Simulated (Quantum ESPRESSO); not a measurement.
# ZnO (Pm-3m) in Quantum ESPRESSO: reference runs

Reference runs on ZnO: the cell as given and a disturbed copy.

All numbers are computed with Quantum ESPRESSO 7.5; they aren't measurements. Logs are shortened: lines on timing, memory, paths and dates and some standing lists are left out, and cuts for length are marked.

**1. The structure**

It takes space group Pm-3m (No. 221, cubic). Conventional cell: a = 2.688 Å, b = 2.688 Å, c = 2.688 Å, α = 90.00°, β = 90.00°, γ = 90.00°. Zn (site symmetry m-3m) has 8 O at 2.33 Å as nearest neighbours. O (site symmetry m-3m) is surrounded by 8 Zn at 2.33 Å.

The cell was built by a generator and needn't be a form met in nature.

**2. Single point, PBE**

pw.in reads:

```
&CONTROL
  calculation = 'scf'
  prefix = 'pwscf'
  outdir = './tmp'
  pseudo_dir = './pseudo'
  tprnfor = .true.
  tstress = .true.
  disk_io = 'low'
/
&SYSTEM
  ibrav = 0
  nat = 2
  ntyp = 2
  ecutwfc = 55
  ecutrho = 440
  nbnd = 20
  occupations = 'smearing'
  smearing = 'fd'
  degauss = 0.00367493
/
&ELECTRONS
  conv_thr = 4d-10
  electron_maxstep = 120
  mixing_beta = 0.5
/
ATOMIC_SPECIES
Zn    65.3800 Zn_pbe_v1.uspp.F.UPF
O     15.9990 O.pbe-n-kjpaw_psl.0.1.UPF
CELL_PARAMETERS angstrom
   2.6882100000    0.0000000000    0.0000000000
   0.0000000000    2.6882100000    0.0000000000
   0.0000000000    0.0000000000    2.6882100000
ATOMIC_POSITIONS crystal
Zn     0.0000000000    0.0000000000    0.0000000000
O      0.5000000000    0.5000000000    0.5000000000
K_POINTS automatic
10 10 10 0 0 0
```

pp_density.in reads:

```
&INPUTPP
  prefix = 'pwscf'
  outdir = './tmp'
  filplot = 'density.dat'
  plot_num = 0
/
&PLOT
  nfile = 1
  filepp(1) = 'density.dat'
  iflag = 3
  output_format = 6
  fileout = 'density.cube'
/
```

pp_potential.in reads:

```
&INPUTPP
  prefix = 'pwscf'
  outdir = './tmp'
  filplot = 'potential.dat'
  plot_num = 11
/
&PLOT
  nfile = 1
  filepp(1) = 'potential.dat'
  iflag = 3
  output_format = 6
  fileout = 'potential.cube'
/
```

Potentials or basis: SSSP 1.3 efficiency PBE.

Run with:

```bash
$ OMP_NUM_THREADS=1 pw.x -in pw.in > pw.out
$ OMP_NUM_THREADS=1 pp.x -in pp_density.in > pp_density.out
$ OMP_NUM_THREADS=1 pp.x -in pp_potential.in > pp_potential.out
```

pw.out:

```text
This program is part of the open-source Quantum ESPRESSO suite
     for quantum simulation of materials; please cite
         "P. Giannozzi et al., J. Phys.:Condens. Matter 21 395502 (2009);
         "P. Giannozzi et al., J. Phys.:Condens. Matter 29 465901 (2017);
         "P. Giannozzi et al., J. Chem. Phys. 152 154105 (2020);
     in publications or presentations arising from this work. More details at

     file O.pbe-n-kjpaw_psl.0.1.UPF: wavefunction(s)  2P renormalized
     Message from routine setup:
     using ibrav=0 with symmetry is DISCOURAGED, use correct ibrav instead

     G-vector sticks info
     --------------------
     sticks:   dense  smooth     PW     G-vecs:    dense   smooth      PW
     Sum         885     437    145                20341     7123    1357

     Using Slab Decomposition

     bravais-lattice index     =            0
     lattice parameter (alat)  =       5.0800  a.u.
     unit-cell volume          =     131.0950 (a.u.)^3
     number of atoms/cell      =            2
     number of atomic types    =            2
     number of electrons       =        26.00
     number of Kohn-Sham states=           20
     kinetic-energy cutoff     =      55.0000  Ry
     charge density cutoff     =     440.0000  Ry
     scf convergence threshold =      4.0E-10
     mixing beta               =       0.5000
     number of iterations used =            8  plain     mixing
     Exchange-correlation= SLA  PW   PBX  PBC
                           (   1   4   3   4   0   0   0)

     celldm(1)=   5.079981  celldm(2)=   0.000000  celldm(3)=   0.000000
     celldm(4)=   0.000000  celldm(5)=   0.000000  celldm(6)=   0.000000

     crystal axes: (cart. coord. in units of alat)
               a(1) = (   1.000000   0.000000   0.000000 )
               a(2) = (   0.000000   1.000000   0.000000 )
               a(3) = (   0.000000   0.000000   1.000000 )

     reciprocal axes: (cart. coord. in units 2 pi/alat)
               b(1) = (  1.000000  0.000000  0.000000 )
               b(2) = (  0.000000  1.000000  0.000000 )
               b(3) = (  0.000000  0.000000  1.000000 )

     PseudoPot. # 1 for Zn read from file:
     Zn_pbe_v1.uspp.F.UPF
     Pseudo is Ultrasoft, Zval = 20.0
     Generated by new atomic code, or converted to UPF format
     Using radial grid of  943 points,  6 beta functions with:
                l(1) =   0
                l(2) =   0
                l(3) =   1
                l(4) =   1
                l(5) =   2
                l(6) =   2
     Q(r) pseudized with  8 coefficients,  rinner =    1.100   1.100   1.100
                                                       1.100   1.100

     PseudoPot. # 2 for O  read from file:
     O.pbe-n-kjpaw_psl.0.1.UPF
     Pseudo is Projector augmented-wave + core cor, Zval =  6.0
     Generated using "atomic" code by A. Dal Corso  v.5.0.99 svn rev. 10869
     Shape of augmentation charge: BESSEL
     Using radial grid of 1095 points,  4 beta functions with:
                l(1) =   0
                l(2) =   0
                l(3) =   1
                l(4) =   1
     Q(r) pseudized with 0 coefficients

     atomic species   valence    mass     pseudopotential
     Zn               20.00    65.38000     Zn( 1.00)
     O                 6.00    15.99900     O ( 1.00)

     48 Sym. Ops., with inversion, found

   Cartesian axes

     site n.     atom                  positions (alat units)
         1        Zn     tau(   1) = (   0.0000000   0.0000000   0.0000000  )
         2        O      tau(   2) = (   0.5000000   0.5000000   0.5000000  )

     number of k points=    56  Fermi-Dirac smearing, width (Ry)=  0.0037
                       cart. coord. in units 2pi/alat
        k(    1) = (   0.0000000   0.0000000   0.0000000), wk =   0.0020000
        k(    2) = (   0.0000000   0.0000000   0.1000000), wk =   0.0120000
        k(    3) = (   0.0000000   0.0000000   0.2000000), wk =   0.0120000
        k(    4) = (   0.0000000   0.0000000   0.3000000), wk =   0.0120000
        k(    5) = (   0.0000000   0.0000000   0.4000000), wk =   0.0120000
        k(    6) = (   0.0000000   0.0000000  -0.5000000), wk =   0.0060000
[... 48 lines left out ...]
        k(   55) = (   0.4000000  -0.5000000  -0.5000000), wk =   0.0120000
        k(   56) = (  -0.5000000  -0.5000000  -0.5000000), wk =   0.0020000

     Dense  grid:    20341 G-vectors     FFT dimensions: (  36,  36,  36)

     Smooth grid:     7123 G-vectors     FFT dimensions: (  24,  24,  24)

     Check: negative core charge=   -0.000001

     Initial potential from superposition of free atoms

     starting charge      25.9999, renormalised to      26.0000
     Starting wfcs are   17 randomized atomic wfcs +    3 random wfcs

     Self-consistent Calculation

     iteration #  1     ecut=    55.00 Ry     beta= 0.50
     Davidson diagonalization with overlap
     ethr =  1.00E-02,  avg # of iterations =  3.8

     total energy              =    -503.00015912 Ry
     estimated scf accuracy    <       0.46287053 Ry

     iteration #  2     ecut=    55.00 Ry     beta= 0.50
     Davidson diagonalization with overlap
     ethr =  1.78E-03,  avg # of iterations =  2.0
[... 43 lines left out ...]
     total energy              =    -503.18012151 Ry
     estimated scf accuracy    <          9.4E-10 Ry

     iteration #  9     ecut=    55.00 Ry     beta= 0.50
     Davidson diagonalization with overlap
     ethr =  3.62E-12,  avg # of iterations =  1.8

     End of self-consistent calculation

          k = 0.0000 0.0000 0.0000 (   895 PWs)   bands (ev):

  -112.2763 -66.4577 -66.4577 -66.4577  -5.9721   6.0101   6.0101   7.0839
     7.0839   7.0839  11.2910  11.2910  11.2910  11.6371  26.5748  26.5748
    29.8467  29.8467  29.8467  44.0295

          k = 0.0000 0.0000 0.1000 (   904 PWs)   bands (ev):

  -112.2762 -66.4594 -66.4576 -66.4576  -5.8731   6.0228   6.0269   7.0186
     7.0186   7.0871   9.9498  11.4084  11.4084  12.9016  25.6724  26.7195
    29.7146  29.7146  30.8410  41.0331
[... 103 lines left out ...]
          k = 0.0000 0.4000-0.5000 (   898 PWs)   bands (ev):

  -112.2741 -66.4741 -66.4723 -66.4553  -4.0998   6.1648   6.7041   6.7809
     6.8400   6.9550   7.8298   8.1602  12.3431  15.5768  21.9874  22.7355
    28.6691  32.1046  35.6479  37.1133

          k = 0.0000-0.5000-0.5000 (   888 PWs)   bands (ev):

  -112.2739 -66.4739 -66.4739 -66.4551  -4.0246   6.2807   6.8117   6.8117
     6.8751   7.3396   7.6649   7.6649  12.3273  15.0973  22.5260  22.5260
    28.1525  33.4984  35.3685  35.3685

          k = 0.1000 0.1000 0.1000 (   901 PWs)   bands (ev):

  -112.2759 -66.4592 -66.4592 -66.4592  -5.6822   6.0698   6.0698   6.8949
     6.9873   6.9873   9.4320  11.1095  11.1095  14.2752  25.6107  25.6107
    28.3001  31.5669  31.5669  38.9313
[... 73 lines left out ...]
          k = 0.1000 0.4000-0.5000 (   904 PWs)   bands (ev):

  -112.2740 -66.4740 -66.4721 -66.4569  -4.0308   6.1945   6.3701   6.5449
     6.8370   7.1545   8.1178   8.4412  12.1609  15.7050  21.7254  22.2897
    29.0449  30.8757  34.6442  35.7455

          k = 0.1000-0.5000-0.5000 (   892 PWs)   bands (ev):

  -112.2738 -66.4738 -66.4738 -66.4568  -3.9544   6.3796   6.4637   6.4637
     6.7552   7.3412   8.1465   8.1465  12.1584  15.2290  22.1129  22.1129
    28.6124  31.6284  34.6501  34.6501

          k = 0.2000 0.2000 0.2000 (   910 PWs)   bands (ev):

  -112.2751 -66.4630 -66.4629 -66.4629  -4.9544   6.2191   6.2191   6.7311
     6.7338   6.7338   8.3483  10.7630  10.7630  16.6191  23.8936  23.8936
    26.3716  32.8718  32.8718  38.4178
[... 43 lines left out ...]
          k = 0.2000 0.4000-0.5000 (   906 PWs)   bands (ev):

  -112.2737 -66.4736 -66.4718 -66.4613  -3.8419   5.9675   5.9731   6.5794
     6.6407   7.2311   8.7954   9.1031  11.7529  16.0908  20.9497  21.1246
    28.4590  30.0806  33.5306  34.2631

          k = 0.2000-0.5000-0.5000 (   912 PWs)   bands (ev):

  -112.2736 -66.4735 -66.4735 -66.4611  -3.7621   6.0007   6.0007   6.4157
     6.6427   7.3456   8.9943   8.9943  11.7755  15.6397  21.0319  21.0319
    28.4662  29.8088  33.7773  33.7773

          k = 0.3000 0.3000 0.3000 (   922 PWs)   bands (ev):

  -112.2740 -66.4676 -66.4675 -66.4675  -4.1195   5.9889   5.9889   6.8361
     6.8361   6.8388   8.1117  10.6277  10.6277  17.1934  21.4245  21.4245
    26.4457  32.5604  32.5604  34.8140
[... 19 lines left out ...]
          k = 0.3000 0.4000-0.5000 (   912 PWs)   bands (ev):

  -112.2733 -66.4731 -66.4713 -66.4666  -3.5895   5.6614   5.6802   6.1363
     6.9551   7.2616   9.6202   9.8812  11.3664  16.7090  19.6767  19.8646
    25.9339  31.4314  32.9343  33.5015

          k = 0.3000-0.5000-0.5000 (   912 PWs)   bands (ev):

  -112.2732 -66.4730 -66.4730 -66.4665  -3.5045   5.6476   5.6476   5.9464
     6.9758   7.3510   9.9203   9.9203  11.3995  16.3597  19.6670  19.6670
    25.4391  31.3044  33.3035  33.3035

          k = 0.4000 0.4000 0.4000 (   910 PWs)   bands (ev):

  -112.2731 -66.4711 -66.4711 -66.4711  -3.4560   5.5444   5.5444   5.8817
     7.1979   7.1979   9.8784  10.8515  10.8515  17.2960  19.0320  19.0320
    24.5424  32.5455  32.8539  32.8539

          k = 0.4000 0.4000-0.5000 (   914 PWs)   bands (ev):

  -112.2730 -66.4728 -66.4710 -66.4710  -3.3667   5.4760   5.4945   5.7161
     7.2028   7.2960  10.3852  10.5211  11.1596  17.3176  18.5847  18.8885
    23.8648  32.4862  32.7895  33.1907

          k = 0.4000-0.5000-0.5000 (   920 PWs)   bands (ev):

  -112.2729 -66.4726 -66.4726 -66.4709  -3.2763   5.4311   5.4311   5.5275
     7.2509   7.3554  10.7282  10.7282  11.1573  17.3397  18.4846  18.4846
    22.9624  32.5626  33.1108  33.1108

          k =-0.5000-0.5000-0.5000 (   912 PWs)   bands (ev):

  -112.2728 -66.4725 -66.4725 -66.4725  -3.1836   5.3584   5.3584   5.3584
     7.3571   7.3571  11.0770  11.0770  11.0770  17.9934  17.9934  17.9934
    21.7912  33.0631  33.0631  33.0631

     the Fermi energy is    12.6507 ev

!    total energy              =    -503.18012151 Ry
     estimated scf accuracy    <          2.7E-10 Ry
     smearing contrib. (-TS)   =      -0.00004462 Ry
     internal energy E=F+TS    =    -503.18007689 Ry

     The total energy is F=E-TS. E is the sum of the following terms:
     one-electron contribution =    -352.48105826 Ry
     hartree contribution      =     189.93968382 Ry
     xc contribution           =     -49.70395903 Ry
     ewald contribution        =    -281.40389265 Ry
     one-center paw contrib.   =      -9.53085077 Ry

     convergence has been achieved in   9 iterations

     Forces acting on atoms (cartesian axes, Ry/au):

     atom    1 type  1   force =     0.00000000    0.00000000    0.00000000
     atom    2 type  2   force =     0.00000000    0.00000000    0.00000000

     Total force =     0.000000     Total SCF correction =     0.000000

     Computing stress (Cartesian axis) and pressure

          total   stress  (Ry/bohr**3)                   (kbar)     P=        0.57
   0.00000385   0.00000000   0.00000000            0.57        0.00        0.00
   0.00000000   0.00000385   0.00000000            0.00        0.57        0.00
   0.00000000   0.00000000   0.00000385            0.00        0.00        0.57

=------------------------------------------------------------------------------=
   JOB DONE.
=------------------------------------------------------------------------------=
```

Run time: 12 s. Hardware: 1 thread of Arm Neoverse V2, shared host; peak memory 0.12 GiB.

What came out:

| Quantity | Value |
| --- | --- |
| Free energy | -6846.1143 eV |
| Pressure | 0.1 GPa |
| Band gap on the k mesh | none (metal or under the smearing width) |

**3. Single point, PBE (atoms moved at random, drawn with an rms of 0.05 Å)**

Edit pw.in of step 2 so:

```diff
@@ -7,3 +7,3 @@
   tstress = .true.
-  disk_io = 'low'
+  disk_io = 'nowf'
 /
@@ -33,4 +33,4 @@
 ATOMIC_POSITIONS crystal
-Zn     0.0000000000    0.0000000000    0.0000000000
-O      0.5000000000    0.5000000000    0.5000000000
+Zn     0.0157020000    0.0082540000    0.0163300000
+O      0.5117300000    0.5079510000    0.5111660000
 K_POINTS automatic
```

Potentials or basis: SSSP 1.3 efficiency PBE.

Run with:

```bash
$ OMP_NUM_THREADS=1 pw.x -in pw.in > pw.out
```

pw.out:

```text
This program is part of the open-source Quantum ESPRESSO suite
     for quantum simulation of materials; please cite
         "P. Giannozzi et al., J. Phys.:Condens. Matter 21 395502 (2009);
         "P. Giannozzi et al., J. Phys.:Condens. Matter 29 465901 (2017);
         "P. Giannozzi et al., J. Chem. Phys. 152 154105 (2020);
     in publications or presentations arising from this work. More details at

     file O.pbe-n-kjpaw_psl.0.1.UPF: wavefunction(s)  2P renormalized

     G-vector sticks info
     --------------------
     sticks:   dense  smooth     PW     G-vecs:    dense   smooth      PW
     Sum         885     437    145                20341     7123    1357

     Using Slab Decomposition

     bravais-lattice index     =            0
[... 79 lines left out ...]

     Self-consistent Calculation

     iteration #  1     ecut=    55.00 Ry     beta= 0.50
     Davidson diagonalization with overlap
     ethr =  1.00E-02,  avg # of iterations =  3.9

     total energy              =    -503.00014836 Ry
     estimated scf accuracy    <       0.46290132 Ry
[... 50 lines left out ...]
     iteration #  9     ecut=    55.00 Ry     beta= 0.50
     Davidson diagonalization with overlap
     ethr =  3.96E-12,  avg # of iterations =  2.0

     End of self-consistent calculation

     Number of k-points >= 100: set verbosity='high' to print the bands.

     the Fermi energy is    12.6504 ev

!    total energy              =    -503.18013024 Ry
     estimated scf accuracy    <          1.6E-10 Ry
     smearing contrib. (-TS)   =      -0.00004462 Ry
     internal energy E=F+TS    =    -503.18008561 Ry

     The total energy is F=E-TS. E is the sum of the following terms:
     one-electron contribution =    -352.48949171 Ry
     hartree contribution      =     189.94398206 Ry
     xc contribution           =     -49.70404727 Ry
     ewald contribution        =    -281.39968375 Ry
     one-center paw contrib.   =      -9.53084495 Ry

     convergence has been achieved in   9 iterations

     Forces acting on atoms (cartesian axes, Ry/au):

     atom    1 type  1   force =     0.00032748    0.00002519    0.00042615
     atom    2 type  2   force =    -0.00032748   -0.00002519   -0.00042615

     Total force =     0.000761     Total SCF correction =     0.000012

     Computing stress (Cartesian axis) and pressure

          total   stress  (Ry/bohr**3)                   (kbar)     P=        0.79
   0.00000540   0.00000006   0.00000096            0.79        0.01        0.14
   0.00000006   0.00000517   0.00000007            0.01        0.76        0.01
   0.00000096   0.00000007   0.00000556            0.14        0.01        0.82

=------------------------------------------------------------------------------=
   JOB DONE.
=------------------------------------------------------------------------------=
```

Wall time 77 s (1 thread of Arm Neoverse V2, shared host); peak memory 0.24 GiB.

What came out:

* Free energy: -6846.1144 eV
* Pressure: 0.1 GPa
* Largest force: 0.014 eV/Å
* Band gap on the k mesh: none (metal or under the smearing width)

Forces in eV/Å, atoms in the order of the input:
```
Zn   0.008  0.001  0.011
O   -0.008 -0.001 -0.011
```

Levels at points of the mesh, in eV from the Fermi level:
```tsv
k point	band 11	band 12	band 13	band 14	band 15	band 16
(0.00, 0.00, 0.00)	-1.36	-1.36	-1.36	-1.01	13.92	13.92
(0.00, 0.00, -0.50)	-4.70	-0.17	-0.17	4.89	6.30	15.43
(0.00, -0.50, -0.50)	-4.98	-4.98	-0.32	2.45	9.88	9.88
(-0.50, -0.50, -0.50)	-1.57	-1.57	-1.57	5.34	5.35	5.35
(-0.50, 0.00, 0.00)	-4.70	-0.17	-0.17	4.90	6.30	15.43
(0.00, -0.50, 0.00)	-4.70	-0.17	-0.17	4.90	6.30	15.43
(-0.50, 0.00, 0.50)	-4.99	-4.98	-0.32	2.45	9.88	9.88
(-0.50, 0.50, 0.00)	-4.98	-4.98	-0.32	2.45	9.88	9.88
```
